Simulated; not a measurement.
Deforming LaBi

```
La Bi
1.0
     0.00000    3.70368    3.70368
     3.70368    0.00000    3.70368
     3.70368    3.70368    0.00000
La Bi
1 1
Direct
  0.00000 0.00000 0.00000
  0.25000 0.25000 0.25000
```

Atoms are numbered in the order listed.

The conventional cell has a = 7.407 Å, b = 7.407 Å, c = 7.407 Å, α = 90.00°, β = 90.00°, γ = 90.00°. Around La (atom 1) lie 4 Bi at 3.21 Å. Bi (atom 2) is surrounded by 4 La at 3.21 Å.

The cell was built from the zincblende type and relaxed in the same program, and has space group F-43m; it needn't be a known or the stable phase.

No spin–orbit coupling, which matters for the heavy atoms here.

Level of theory: DFT, PBE, all-electron PAW with datasets made for the crystal, scalar-relativistic.

The runs use a Γ-centred 10×10×10 k mesh, Fermi–Dirac smearing of 0.05 eV, cutoff 240 eV (chosen by the program for this cell), no spin polarisation.

The unchanged cell is at 0.01 GPa, so energy changes include a term −P ΔV where the volume moves.

x, y and z are the Cartesian axes of the cell as listed; fractional coordinates follow a strain, and an engineering shear is twice the off-diagonal strain component.

Vzz stands for the principal value of largest size of the field-gradient tensor, whatever its axis.

No spin–orbit coupling: at heavy atoms the gradients can be off by tens of per cent for that reason.

One change gave: energy change +2 meV/atom; stress change (xx, yy, zz, yz, xz, xy) 0.61, 0.61, 0.62, 0.00, 0.00, 0.00 GPa, compression positive; Vzz in 10²¹ V/m²: La1 0 → -0.33 (η = 0.00), Bi2 0 → -0.23 (η = 0.00); gap on the k mesh 1.25 → 1.21 eV. Which change was it?
A. atom 2 (Bi) moved by (0.0300, 0.0000, 0.0000) Å
B. z strained by -3 % at fixed volume
C. x and y strained by -1 %, z held

C. For z strained by -3 % at fixed volume: energy change under 1 meV/atom; stress change (xx, yy, zz, yz, xz, xy) -0.03, -0.03, -0.06, 0.00, 0.00, 0.00 GPa, compression positive; Vzz in 10²¹ V/m²: La1 0 → 1.53 (η = 0.00), Bi2 0 → 1.17 (η = 0.00); gap on the k mesh 1.25 → 1.19 eV. For atom 2 (Bi) moved by (0.0300, 0.0000, 0.0000) Å: energy change under 1 meV/atom; stress change (xx, yy, zz, yz, xz, xy) 0.00, 0.01, 0.01, -0.32, 0.00, 0.00 GPa, compression positive; change of the force on Bi2 (-0.114, 0.000, 0.000) eV/Å; Vzz in 10²¹ V/m²: La1 0 → -0.75 (η = 0.98), Bi2 0 → -1.89 (η = 0.95); gap on the k mesh 1.25 → 1.25 eV.

What force constant does this one finite step give for Bi2 along its displacement (all its periodic images move with it)?

k = −ΔF·u/|u|² = 3.79 eV/Å², so the force pulls the atom back.

Timing: 4 timed runs behind this (inputs of 2 atoms) took 20 to 82 s of wall time each, on one thread (processor not recorded). Launch command of the longest: `dft run input.yaml --threads 1 --pin off --max-ram 2048MiB --backend cpu --events-out ev --progress --plain --runs-dir out`. The program was a development build.
